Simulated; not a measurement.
The calculation used DFT PBE, scalar-relativistic, plane waves, PAW, and for the lanthanide a 4f-in-core norm-conserving potential. All cells share a 660 eV cutoff and Γ-centred k meshes spaced about 0.3 Å⁻¹ or finer (0.25 for metals, 2π included). No spin polarisation in the final relaxations.

These are static total energies at zero pressure. All come from trial cells, and lower structures may exist.

Question: Which of these relaxed structures of PrBe₃Si is the lowest in energy?
A.

```
CELL_PARAMETERS angstrom
3.75409 0.00000 0.00000
0.00000 2.96202 3.38918
0.00000 -2.96202 3.38918
ATOMIC_POSITIONS crystal
Pr 0.50000 0.03552 0.03552
Be 0.00000 0.18102 0.52095
Be 0.00000 0.52095 0.18102
Be 0.50000 0.46033 0.46033
Si 0.00000 0.66447 0.66447
```

B.

```
CELL_PARAMETERS angstrom
-1.91134 1.91134 4.97261
1.91134 -1.91134 4.97261
1.91134 1.91134 -4.97261
ATOMIC_POSITIONS crystal
Pr 0.00000 0.00000 0.00000
Be 0.62069 0.62069 0.00000
Be 0.37931 0.37931 0.00000
Be 0.75000 0.25000 0.50000
Si 0.25000 0.75000 0.50000
```

C.

```
CELL_PARAMETERS angstrom
-1.97110 1.97110 4.72924
1.97110 -1.97110 4.72924
1.97110 1.97110 -4.72924
ATOMIC_POSITIONS crystal
Pr 0.02059 0.02059 0.00000
Be 0.39561 0.39561 0.00000
Be 0.27639 0.77639 0.50000
Be 0.77639 0.27639 0.50000
Si 0.64603 0.64603 0.00000
```

Answer: C. It has space group I4mm (No. 107); the next, B, with space group I-4m2 (No. 119), lies 21 meV/atom higher. Counting Be or Pr atoms around Si (for each partner element, those within 1.25 times its shortest distance or 1.15 times the sum of covalent radii, where it is the nearest in units of that sum or under 1.3; a plus sign parts groups by distance over the sum of covalent radii), the lowest has Si 4+6 and the next has Si 8+4.

With atoms moved at random, I4mm came back. Without a clear test, and held by symmetry: I-4m2 and Amm2.

Some structure types and database cells were kept out of the candidates from the start, so a known form may be missing.

The lanthanide is trivalent by construction, without f bands, f moments or other valences.

Run times: 6 of the runs behind this (PBE cell relaxation; inputs of 5 atoms) took 32 s to 3.5 min of wall time each (median 2 min), on one thread of Arm Neoverse V1. Launch command: `dft run input.yaml --threads 1 --pin off --max-ram 2816MiB --backend cpu --events-out ev --progress --plain --runs-dir out`. The hosts were shared, so the times are rough. The program was a development build.
